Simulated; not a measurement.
The calculation used DFT PBE, scalar-relativistic, plane waves, PAW. Settings: cutoff 420 eV, Γ-centred meshes spaced at most about 0.3 Å⁻¹, and about 0.25 Å⁻¹ or finer for metals (2π included), Gaussian smearing. Spin is collinear in cells that carry moments; the others ran without spin or lost their moments.

All energies are static (0 K, no zero-point motion).

Compare these two cells of TaTi2Si3, each relaxed at this level.

A. (no moments)

```yaml
crystal:
  lattice:
    - [3.56287, 0.00000, 0.00000]
    - [0.00000, 3.56287, 0.00000]
    - [0.00000, 0.00000, 9.85373]
  atoms:
    - { symbol: Ti, position: [0.00000, 0.00000, 0.50000] }
    - { symbol: Ti, position: [0.00000, 0.00000, 0.00000] }
    - { symbol: Ta, position: [0.50000, 0.50000, 0.50000] }
    - { symbol: Si, position: [0.00000, 0.00000, 0.74418] }
    - { symbol: Si, position: [0.00000, 0.00000, 0.25582] }
    - { symbol: Si, position: [0.50000, 0.50000, 0.00000] }
```

B. (parallel moments up to 0.5 μB)

```yaml
crystal:
  lattice:
    - [4.77821, 0.00000, 0.00000]
    - [0.00000, 4.77821, 0.00000]
    - [0.00000, 0.00000, 7.08638]
  atoms:
    - { symbol: Ti, position: [0.00000, 0.50000, 0.50000] }
    - { symbol: Ti, position: [0.50000, 0.00000, 0.50000] }
    - { symbol: Ta, position: [0.00000, 0.00000, 0.00000] }
    - { symbol: Si, position: [0.00000, 0.00000, 0.66084] }
    - { symbol: Si, position: [0.00000, 0.00000, 0.33916] }
    - { symbol: Si, position: [0.50000, 0.50000, 0.50000] }
```

Problem. Which would you expect to be lower, and how large is the difference?

Solution. A is lower, by 230 meV/atom. A has space group P4/mmm (No. 123), 20.8 Å³/atom and no gap on its mesh; B has space group P4/mmm (No. 123), 27.0 Å³/atom and no gap. Counting Si atoms around Ta and Ti (those within 1.25 times the shortest such distance or 1.15 times the sum of covalent radii; a plus sign parts nearer from farther groups; the shortest distance is added where it is long for a bond; a slash parts the counts of unlike sites), A has Ta 8 from 3.5 Å, Ti 2/6 and B has Ta 2, Ti 2+4. B holds Si–Si pairs (shortest 2.28 Å); in A the shortest Si–Si distance is 3.56 Å. Their magnetic states differ too. The denser one is the lower, and pressure would at first widen the difference. Even the lower one lies +0.75 eV/atom against the reference forms of the elements (uncorrected), so neither is stable at this level. Both come from invented guesses. The lowest form computed isn't among them: it has space group P-3m1 (No. 164), 16.7 Å³/atom and lies 1.08 eV/atom below the best shown.

These runs have no spin–orbit coupling, which can matter for Ta. Another magnetic order may lie lower. Cells relaxed within their symmetry can be saddle points. Some candidate types were left out of the draw beforehand, so a known form may be missing.
